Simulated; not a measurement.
# LuP: a single-point run

Aim: a sound single-point run of LuP. The structure is shown as the input types it. The cell is built on a prototype (zincblende) and needn't be the phase found in nature.

Method: density functional or hybrid calculation with the settings of its input, plane waves (as first typed).

7 further runs of the same task are left out: 5 for a known fault of the program, 2 that didn't finish.

## 1. The structure to begin with

It takes space group F-43m (No. 216, cubic). The conventional cell has a = 6.137 Å, b = 6.137 Å, c = 6.137 Å, α = 90.00°, β = 90.00°, γ = 90.00°. Lu (site symmetry -43m) has 4 P at 2.66 Å as nearest neighbours. Around P (site symmetry -43m) lie 4 Lu at 2.66 Å.

Coordinates:

```cif
data_structure
_symmetry_space_group_name_H-M 'F-43m'
_symmetry_Int_Tables_number 216
_cell_length_a 6.1375
_cell_length_b 6.1375
_cell_length_c 6.1375
_cell_angle_alpha 90.000
_cell_angle_beta 90.000
_cell_angle_gamma 90.000
_cell_volume 231.19
loop_
_atom_site_label
_atom_site_type_symbol
_atom_site_symmetry_multiplicity
_atom_site_Wyckoff_symbol
_atom_site_fract_x
_atom_site_fract_y
_atom_site_fract_z
_atom_site_occupancy
Lu1 Lu 4 a 0.00000 0.00000 0.00000 1
P1 P 4 d 0.25000 0.25000 0.75000 1
```

## 2. Running it

The input, input.yaml:

```yaml
crystal:
  lattice:
    - [0.0, 3.068748204, 3.068748204]
    - [3.068748204, 0.0, 3.068748204]
    - [3.068748204, 3.068748204, 0.0]
  atoms:
    - { symbol: Lu, position: [0.0, 0.0, 0.0] }
    - { symbol: P, position: [0.25, 0.25, 0.25] }
kpoints:
  mp_grid: { grid: [6, 6, 6] }
hamiltonian:
  xc: pbe
scf:
  occupations: { method: fixed }
  n_extra_bands: 4
  max_iter: 81
output:
  forces: true
  stress: true
  eigenvalues: true
basis:
  ecutwfc: 160
```

Command:

```sh
$ dft run input.yaml --threads 4 --pin off --max-ram 3686MiB --backend cpu --events-out ev --progress --plain --runs-dir out
```

What happens when this is run?

The program finished normally, with warnings (cutoff below recommended). Its log warns: «basis.ecutwfc = 160 eV is below the records' recommended 420 eV ...»

Look at the input: basis.ecutwfc is 160. The basis cutoff is far too low: the plane waves can't represent the orbitals near the cores. The potentials' recommended cutoff is 420 eV.

To check: delete basis.ecutwfc (the default then holds).

Run times: of two timed runs behind this (inputs of 2 atoms), the shorter needed 0.28 s of wall time and the longer 0.55 s, on 4 threads (processor not recorded). Of these: PBE single point, 0.55 s. The program was a development build.
